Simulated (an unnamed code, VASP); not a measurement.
# Co (free-standing square Co monolayer, spacing 2.65 A): VASP beside the unnamed code, part 2 of 2

Aim: how closely do two programs agree when they are given the same cell, functional and k mesh? The cell is taken from a series of runs on this material, whose earlier steps may have relaxed, scaled, displaced or heated it; both programs get it as it stands.

VASP 6.6.1 and the unnamed code.

So far: Starting point; the unnamed code: single point, PBE, pair 1; VASP: single point, PBE, pair 1.

### 3. VASP: single point, PBE, pair 1 (continued)

Level of this step: PBE, spin-polarised from a ferromagnetic start (one magnetic atom a cell); plane waves and PAW (Co) (VASP).

Numbers of over 12 decimals in the logs are rounded to 6 here.

OUTCAR, selected parts (step 3):

```text
ion  position               nearest neighbor table
   1  0.000  0.000  0.500-

  LATTYP: Found a simple tetragonal cell.
 ALAT       =     2.6500000000
 C/A-ratio  =     5.2830188679

 Subroutine GETGRP returns: Found 16 space group operations
 (whereof 16 operations were pure point group operations)

The static configuration has the point symmetry D_4h.

 Found     15 irreducible k-points:

   k-points           NKPTS =     15   k-points in BZ     NKDIM =     15   number of bands    NBANDS=     13

   dimension x,y,z NGX =    20 NGY =   20 NGZ =  108
   dimension x,y,z NGXF=    40 NGYF=   40 NGZF=  216

   ENCUT  =  520.0 eV  38.22 Ry    6.18 a.u.   4.93  4.93 26.03*2*pi/ulx,y,z

   NELECT =       9.0000    total number of electrons

 k-points in reciprocal lattice and weights: Automatic mesh
   0.00000000  0.00000000  0.00000000       0.016
   0.12500000  0.00000000  0.00000000       0.062
   0.25000000  0.00000000  0.00000000       0.062
   0.37500000  0.00000000  0.00000000       0.062
   0.50000000  0.00000000  0.00000000       0.031
   0.12500000  0.12500000  0.00000000       0.062
   0.25000000  0.12500000  0.00000000       0.125
   0.37500000  0.12500000  0.00000000       0.125
   0.50000000  0.12500000  0.00000000       0.062
[...]
0.50000000  0.37500000  0.00000000       0.062
   0.50000000  0.50000000  0.00000000       0.016

 average (electrostatic) potential at core
       1 -91.2525

 E-fermi :  -2.7460

 spin component 1
 k-point     1 :       0.0000    0.0000    0.0000
  band No.  band energies     occupation
    ...
      2      -5.7199      1.00000
      3      -5.4989      1.00000
      4      -4.3555      1.00000
      5      -4.3555      1.00000
      6      -4.3131      1.00000
      7      -1.8674      0.00015
      8       1.3509      0.00000
      9       2.4800      0.00000
     10       2.9091      0.00000
     11       5.9508      0.00000
    ...

 k-point     2 :       0.1250    0.0000    0.0000
  band No.  band energies     occupation
    ...
      2      -5.6008      1.00000
      3      -5.4251      1.00000
      4      -4.5813      1.00000
      5      -4.3989      1.00000
      6      -4.3434      1.00000
      7      -1.3987      0.00000
      8       1.6762      0.00000
      9       2.8279      0.00000
     10       3.2309      0.00000
     11       6.2987      0.00000
    ...

 k-point     3 :       0.2500    0.0000    0.0000
  band No.  band energies     occupation
    ...
      2      -5.2707      1.00000
      3      -5.0079      1.00000
      4      -4.9919      1.00000
      5      -4.5997      1.00000
      6      -4.3141      1.00000
      7      -0.2138      0.00000
      8       2.6527      0.00000
      9       3.8546      0.00000
     10       4.1913      0.00000
     11       6.2665      0.00000
    ...

 k-point     4 :       0.3750    0.0000    0.0000
  band No.  band energies     occupation
    ...
      2      -5.3112      1.00000
      3      -5.0508      1.00000
      4      -4.7923      1.00000
      5      -4.2847      1.00000
      6      -3.4347      0.99898
      7       1.4721      0.00000
      8       2.5058      0.00000
      9       4.3278      0.00000
     10       5.4712      0.00000
     11       5.8588      0.00000
    ...

 k-point     5 :       0.5000    0.0000    0.0000
  band No.  band energies     occupation
      1      -5.7831      1.00000
      2      -5.4280      1.00000
      3      -4.9581      1.00000
      4      -4.8699      1.00000
      5      -4.2724      1.00000
      6      -1.5757      0.00001
      7       0.0002      0.00000
      8       2.9223      0.00000
      9       5.1751      0.00000
     10       6.5542      0.00000
    ...

 k-point     6 :       0.1250    0.1250    0.0000
  band No.  band energies     occupation
    ...
      2      -5.4937      1.00000
      3      -5.3506      1.00000
      4      -4.6359      1.00000
      5      -4.4733      1.00000
      6      -4.4674      1.00000
      7      -0.9619      0.00000
      8       2.0025      0.00000
      9       3.1753      0.00000
     10       3.5541      0.00000
     11       6.6464      0.00000
    ...

  Total       -3.1507920     -3.1507920     -0.0007823      0.0000000      0.0000000      0.0000000
  in kB      -51.3464627    -51.3464627     -0.0127494      0.0000000      0.0000000      0.0000000
  external PRESSURE =     -34.2352249 kB  Pullay stress =       0.0000000 kB

  energy-cutoff  :      520.00
  volume of cell :       98.31
      direct lattice vectors                 reciprocal lattice vectors
     2.650000000  0.000000000  0.000000000     0.377358491  0.000000000  0.000000000
     0.000000000  2.650000000  0.000000000     0.000000000  0.377358491  0.000000000
     0.000000000  0.000000000 14.000000000     0.000000000  0.000000000  0.071428571

 POSITION                                       TOTAL-FORCE (eV/Angst)
 -----------------------------------------------------------------------------------
      0.00000      0.00000      7.00000         0.000000      0.000000      0.000000
 -----------------------------------------------------------------------------------
    total drift:                               -0.000000      0.000000      0.000000

  FREE ENERGIE OF THE ION-ELECTRON SYSTEM (eV)
  ---------------------------------------------------
  free  energy   TOTEN  =        -4.7113761900 eV

  energy  without entropy=       -4.6326682232  energy(sigma->0) =       -4.67202221

 total charge
# of ion       s       p       d       tot
------------------------------------------
    1        0.414   0.162   7.122   7.698

 magnetization (x)
# of ion       s       p       d       tot
------------------------------------------
    1        0.026  -0.013   2.132   2.145

[... 6 further parts left out ...]
```

The cell holds one magnetic atom, so no antiferromagnetic order fits into it.

### 4. Side by side

Known differences besides the potentials themselves: VASP starts from the moments at which the unnamed code ended; the data sets hold 17 valence electrons in the unnamed code (on its PAW soft_1 files) and 9 in VASP; the cutoff is 420 eV in the unnamed code and 520 eV in VASP; site moments are counted in spheres of each program's own size. Total energies have different zeros and are not compared.

The two programs side by side:

```
          quantity  unnamed  VASP  difference
 total moment (μB)    2.15  2.14       +0.01
moment on Co1 (μB)    2.17  2.15       +0.03
```

Where the cell holds vacuum, a pressure given here is an average over it and none of the material.

### 5. The unnamed code: single point, PBE, pair 2

With cell and atoms fixed, the geometry can't cause a difference; cores, projectors, grids and the points listed under the comparison can.

The cell is taken from a series of runs on this material, whose earlier steps may have relaxed, scaled, displaced or heated it; both programs get it as it stands.

The input, input.yaml:

```yaml
crystal:
  lattice:
    - [2.65, 0.0, 0.0]
    - [0.0, 2.65, 0.0]
    - [0.0, 0.0, 14.0]
  atoms:
    - { symbol: Co, position: [0.0, 0.0, 0.5], spin: 2.17 }
magnetization:
  spin_polarized: true
kpoints:
  mp_grid: { grid: [20, 20, 1] }
hamiltonian:
  xc: pbe
  pseudopotentials: { kind: paw, paw: { folder: soft_1 } }
scf:
  occupations: { method: fermi_dirac, width: 0.1 }
  max_iter: 120
  convergence: { dr2_threshold: 1.0e-08 }
  lower_state_search: "off"
basis:
  ecutwfc: 420.0
checkpoint:
  read: start
  write: ck
  compress: false
  write_wavefunctions: false
  write_every: 100000
```

On the command line:

```bash
$ dft run input.yaml --threads 4 --pin off --max-ram 8192MiB --backend cpu --events-out ev --progress --plain --runs-dir out
```

The log of the run:

```text
[...]
SCF converged after 9 iterations
Magnetization: 2.1156 μB (9.5578 up, 7.4422 down)
Absolute magnetization: 2.2538 μB (∫|ρ↑−ρ↓|, with the PAW one-centre terms)
[...]
Per-site moments (μB) at R_I (Å): [(2.139539, 1.093125)]
Free energy (F): -5123.812014 eV
[...]
Internal energy: -5123.730414 eV  (E = F + TS)
E sigma→0 (E₀):  -5123.771214 eV
Entropy (-TS):   -0.081599 eV (-81.599 meV/atom)
Fermi energy:    -1.747495 eV
[...]
```

Run time: 1.1 s. Hardware: 4 threads of Intel Xeon 6975P-C (Granite Rapids), shared host; peak memory 0.45 GiB.

### 6. VASP: single point, PBE, pair 2

The same cell, functional, mesh and smearing now go to VASP, with its own data sets.

The input, INCAR:

```
SYSTEM = Co
PREC = Accurate
ENCUT = 520
EDIFF = 1E-06
NELM = 200
ISMEAR = -1
SIGMA = 0.1
LREAL = .FALSE.
ALGO = Normal
GGA = PE
NBANDS = 13
ISPIN = 2
MAGMOM = 2.14
LASPH = .TRUE.
LMAXMIX = 4
LORBIT = 11
LWAVE = .FALSE.
LCHARG = .FALSE.
ISIF = 2
GGA_COMPAT = .FALSE.
```

The input, POSCAR:

```
Co
1.0
    2.6500000000      0.0000000000      0.0000000000
    0.0000000000      2.6500000000      0.0000000000
    0.0000000000      0.0000000000     14.0000000000
Co
1
Direct
    0.0000000000      0.0000000000      0.5000000000
```

The input, KPOINTS:

```
Automatic mesh
0
Gamma
20 20 1
0 0 0
```

The projector-augmented-wave data sets are Co (PBE family, release 64).

On the command line:

```bash
$ mpirun -np 1 vasp_std
```

The log of the run:

```text
[... set-up lines as in an earlier step ...]
 entering main loop
       N       E                     dE             d eps       ncg     rms          rms(c)
DAV:   1     0.373573703397E+02    0.37357E+02   -0.29572E+03  3432   0.490E+02
DAV:   2    -0.403660071007E+01   -0.41394E+02   -0.37897E+02  3742   0.115E+02
DAV:   3    -0.515672816669E+01   -0.11201E+01   -0.11160E+01  4077   0.231E+01
DAV:   4    -0.517091911115E+01   -0.14191E-01   -0.14189E-01  4607   0.286E+00
[...]
DAV:  21    -0.470941302001E+01   -0.30624E-04   -0.14088E-06  3682   0.433E-03    0.590E-04
DAV:  22    -0.470941640302E+01   -0.33830E-05   -0.50620E-08  3717   0.127E-03    0.295E-04
DAV:  23    -0.470941669542E+01   -0.29240E-06   -0.52501E-09  3494   0.425E-04
   1 F= -.47094167E+01 E0= -.46677737E+01  d E =-.832859E-01  mag=     2.1009
```

Parts of OUTCAR (step 6):

```text
  Total       -3.1375074     -3.1375074     -0.0012567     -0.0000000     -0.0000000      0.0000000
  in kB      -51.1299727    -51.1299727     -0.0204804     -0.0000000     -0.0000000      0.0000000
  external PRESSURE =     -34.0934753 kB  Pullay stress =       0.0000000 kB

 POSITION                                       TOTAL-FORCE (eV/Angst)
 -----------------------------------------------------------------------------------
      0.00000      0.00000      7.00000         0.000000      0.000000      0.000000
 -----------------------------------------------------------------------------------
    total drift:                                0.000000     -0.000000      0.000000

  FREE ENERGIE OF THE ION-ELECTRON SYSTEM (eV)
  ---------------------------------------------------
  free  energy   TOTEN  =        -4.7094166954 eV

  energy  without entropy=       -4.6261307586  energy(sigma->0) =       -4.66777373

 magnetization (x)
# of ion       s       p       d       tot
------------------------------------------
    1        0.024  -0.014   2.099   2.109

[... 1 part as in an earlier step ...]

[... 2 further parts left out ...]
[key lines of the parts left out:]
E-fermi :  -2.6819
```

### 7. Differences

What differs besides the data sets and the points named for the pairs above, as far as they apply: the data sets hold 17 valence electrons in the unnamed code (on its PAW soft_1 files) and 9 in VASP. Total energies have different zeros and are not compared.

Both answers:

```
          quantity  unnamed  VASP  difference
 total moment (μB)    2.12  2.10       +0.01
moment on Co1 (μB)    2.14  2.11       +0.03
```

Where the cell holds vacuum, a pressure given here is an average over it and none of the material.

### 8. Results

```
difference in total moment (single point, PBE, pair 1) : 0.0053 μB
difference in total moment (single point, PBE, pair 2) : 0.015 μB
```

What this shows: The difference in total moment is 0.0053 μB (single point, PBE, pair 1). The data sets hold unlike numbers of valence electrons (17 in the unnamed code and 9 in VASP), so part of the differences may come from the potentials. Pairs 1 and 2 hold one cell, so they aren't independent. Such differences can come from data sets, numerical settings and the points named under the comparisons, not from the functional's error against experiment.

[Lines on the potential files, build, host, timing and source positions are cut from VASP's logs without a mark.]

[Logs are printed without paths, hosts, clocks, repeated set-up lines and the standing remarks that a program may print on its own settings, such as how far it seeks lower states.]

[Hosts, paths, dates, database ids (printed as entryN), source tags and the programs' standing remarks are cut or masked in the printed files.]

[VASP runs that did not converge can be left out without a line of their own.]
